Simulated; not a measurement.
Vibrational response of TiGe at 20 GPa

All numbers below come from DFT LDA, scalar-relativistic, plane waves, PAW. Settings: 420 eV plane-wave cutoff, Γ-centred 12×12×12 mesh, Gaussian smearing of 0.01 eV. No spin polarisation. Phonons by linear response, acoustic sum rule imposed.

The cell, relaxed at 20 GPa:
```
Ti Ge
1.0
     0.00000    2.66676    2.66676
     2.66676    0.00000    2.66676
     2.66676    2.66676    0.00000
Ti Ge
1 1
Direct
  0.00000 0.00000 0.00000
  0.25000 0.25000 0.25000
```

The cell was built by swapping an element in a database structure (itself possibly hypothetical) and relaxing; it need not be the stable form of this composition. In a metal, frequencies and elastic constants depend on the k mesh and the smearing, soft modes and shear constants most.

Optical modes at Γ; i marks an imaginary frequency:
```json
{"frequency (meV)": "42.1", "degeneracy": "3"}
```

All 3 optical modes at Γ are real: no displacement of atoms at fixed cell lowers the energy to second order. Strains and modes at other wave vectors aren't tested by this run.

Run time: the LDA phonon run behind this needed 25 s of wall time on one thread (processor not recorded). The program was a development build.
